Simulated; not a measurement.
Equation of state of arsenic, omega (AlB2-type)

Level of theory: DFT, r2SCAN, plane waves (500 eV) with PAW, scalar-relativistic. (PAW data from PBE, frozen cores regenerated.)

The cell is scaled uniformly from the relaxed one, with fractional coordinates and shape fixed. Energies are extrapolated to zero smearing, pressures are those at the given smearing. Magnetic state: spin not included.

| V (Å³/atom) | E − E₀ (meV/atom) | P (GPa) |
| --- | --- | --- |
| 16.675 | 94.8 | 14.55 |
| 17.433 | 40.3 | 8.83 |
| 18.190 | 10.3 | 4.20 |
| 18.948 | 0.1 | 0.45 |
| 19.706 | 5.8 | -2.58 |
| 20.464 | 24.5 | -5.03 |
| 21.222 | 53.5 | -7.03 |

**Question.** Fit a third-order Birch-Murnaghan equation.

**Answer.** V₀ = 19.03 Å³/atom, B₀ = 82 GPa, B₀′ = 4.3.

Cost: 7 timed runs behind this (r2SCAN equation of state) needed 14 to 36 s of wall time each (median 22 s), on one thread of Intel Xeon Platinum 8259CL (Skylake/Cascade Lake). Shared hosts; development build.
